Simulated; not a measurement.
YSb, LaSb, LuSb: one prototype (zincblende), with Y, La, Lu on the same site. Each was relaxed with r2SCAN, and the gaps are read on those cells (d direct, i indirect). Simulated, non-magnetic, generated structures, which need not be known phases.

```tsv
compound	a (Å)	gap, PBE (eV)	gap, r2SCAN (eV)	gap, HSE06 (eV)	mean ε∞, r2SCAN
YSb	6.937	1.46 d (X)	1.75 d (X)	2.10 d (X)	7.0
LaSb	7.274	1.31 d (W)	1.54 d (W)	1.84 d (W)	7.5
LuSb	6.804	1.55 d (X)	1.85 d (X)	2.21 d (X)	6.9
```

From YSb to LaSb, a changes by +0.337 Å and the HSE06 gap by -0.26 eV. From LaSb to LuSb, a changes by -0.470 Å and the HSE06 gap by +0.38 eV.

Spin-orbit coupling is left out, which matters wherever the heavy atoms make up the band edges.

The meshes of the hybrids are coarse, so their gaps aren't converged to the digits shown.

Timing: 21 timed runs behind this (inputs of 2 atoms) took 3.2 s to 1.7 min of wall time each (median 14 s), on 2 threads of Arm Neoverse V1 (where recorded). Some hosts were shared with other jobs. The program was a development build.
